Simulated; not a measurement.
Theory: DFT PBE, scalar-relativistic, plane waves, PAW. Settings: cutoff 420 eV, Γ-centred meshes spaced at most about 0.3 Å⁻¹, and about 0.25 Å⁻¹ or finer for metals (2π included), Gaussian smearing. Collinear spin in cells that started with moments and kept them past the coarse steps, no spin elsewhere.

All energies are static (0 K, no zero-point motion).

Two forms of ZrCl5 were relaxed alike.

A. (no spin)

```cif
data_structure
_symmetry_space_group_name_H-M 'F-43m'
_symmetry_Int_Tables_number 216
_cell_length_a 7.9082
_cell_length_b 7.9082
_cell_length_c 7.9082
_cell_angle_alpha 90.000
_cell_angle_beta 90.000
_cell_angle_gamma 90.000
_cell_volume 494.57
loop_
_atom_site_label
_atom_site_type_symbol
_atom_site_symmetry_multiplicity
_atom_site_Wyckoff_symbol
_atom_site_fract_x
_atom_site_fract_y
_atom_site_fract_z
_atom_site_occupancy
Zr1 Zr 4 a 0.00000 0.00000 0.00000 1
Cl1 Cl 4 d 0.25000 0.25000 0.75000 1
Cl2 Cl 16 e 0.12535 0.37465 0.12535 1
```

B. (site moments Zr 1.1 μB)

```cif
data_structure
_symmetry_space_group_name_H-M 'P6/mmm'
_symmetry_Int_Tables_number 191
_cell_length_a 5.0763
_cell_length_b 5.0763
_cell_length_c 7.0207
_cell_angle_alpha 90.000
_cell_angle_beta 90.000
_cell_angle_gamma 120.000
_cell_volume 156.68
loop_
_atom_site_label
_atom_site_type_symbol
_atom_site_symmetry_multiplicity
_atom_site_Wyckoff_symbol
_atom_site_fract_x
_atom_site_fract_y
_atom_site_fract_z
_atom_site_occupancy
Zr1 Zr 1 a 0.00000 0.00000 0.00000 1
Cl1 Cl 2 c 0.33333 0.66667 0.00000 1
Cl2 Cl 3 g 0.50000 0.00000 0.50000 1
```

Problem. Which would you expect to be lower, and how large is the difference?

Solution. B is lower, by 236 meV/atom. A has space group F-43m (No. 216), 20.6 Å³/atom and no gap on its mesh; B has space group P6/mmm (No. 191), 26.1 Å³/atom and no gap. Counting Cl atoms around Zr (those within 1.25 times the shortest such distance or 1.15 times the sum of covalent radii, 1.27 where that leaves under three; the shortest distance is added where it exceeds 1.18 times the sum of covalent radii), A has Zr 16 from 3.3 Å and B has Zr 6. Their magnetic states differ too, which can make part of the margin. Both come from invented guesses. A third cell relaxed alike, in P-43m, lies 1.09 eV/atom below the lower of the two.

Weakly bound directions are ill-defined at this level, which has no dispersion term (P6/mmm), and this can change margins and order among such cells. In F-43m an odd number of electrons in the primitive cell allows no gap without spin; a larger cell or a magnetic state could open one. The magnetic state reached may not be the lowest. Cells relaxed within their symmetry can be saddle points. Some types were kept out of the candidates beforehand, so the set may lack a known form.

Timing: 3 of the runs behind this (PBE cell relaxation; inputs of 6 atoms) took 16 s to 2.4 min of wall time each, on one thread of Intel Xeon Platinum 8581C (Emerald Rapids). Launch command: `dft run input.yaml --threads 1 --pin off --max-ram 2560MiB --backend cpu --events-out ev --progress --plain --runs-dir out`. The hosts were shared, so the times are rough. The program was a development build.
